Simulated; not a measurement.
Computed with an electronic-structure code, DFT PBE, scalar-relativistic, plane waves, PAW. Settings: cutoff 420 eV, Γ-centred meshes spaced at most about 0.3 Å⁻¹, and about 0.25 Å⁻¹ or finer for metals (2π included), Gaussian smearing. No spin polarisation.

All energies are static (0 K, no zero-point motion).

**Question.** Which of these relaxed structures of Cd3TeO2 is the lowest in energy?
A.

Space group P6/mmm (No. 191). a = 6.366 Å, b = 6.366 Å, c = 3.142 Å, α = 90.00°, β = 90.00°, γ = 120.00°
```csv
atom,site,symmetry,x,y,z
Cd,3g,mmm,0.0000,0.5000,0.5000
Te,1a,6/mmm,0.0000,0.0000,0.0000
O,2c,-6m2,0.6667,0.3333,0.0000
```

B.

Space group Cmmm (No. 65). a = 3.822 Å, b = 14.420 Å, c = 4.565 Å, α = 90.00°, β = 90.00°, γ = 90.00°
```tsv
atom	site	symmetry	x	y	z
Cd	2c	mmm	0.5000	0.0000	0.5000
Cd	4i	m2m	0.0000	0.6753	0.0000
Te	2a	mmm	0.0000	0.0000	0.0000
O	4j	m2m	0.0000	0.9054	0.5000
```

C.

Space group R-3m:H (No. 166). a = 6.663 Å, b = 6.663 Å, c = 14.484 Å, α = 90.00°, β = 90.00°, γ = 120.00°
```
atom  site  symmetry       x       y       z
  Cd    9d      .2/m  0.3333  0.1667  0.1667
  Te    3a       -3m  0.0000  0.0000  0.0000
   O    6c        3m  0.3333  0.6667  0.8982
```

**Answer.** A. The next of these, C, lies 41 meV/atom higher. All come from invented guesses.

Spin–orbit coupling, which can matter for Te, is left out. Cells relaxed within their symmetry can be saddle points. Some candidate types were left out of the draw beforehand, so a known form may be missing.
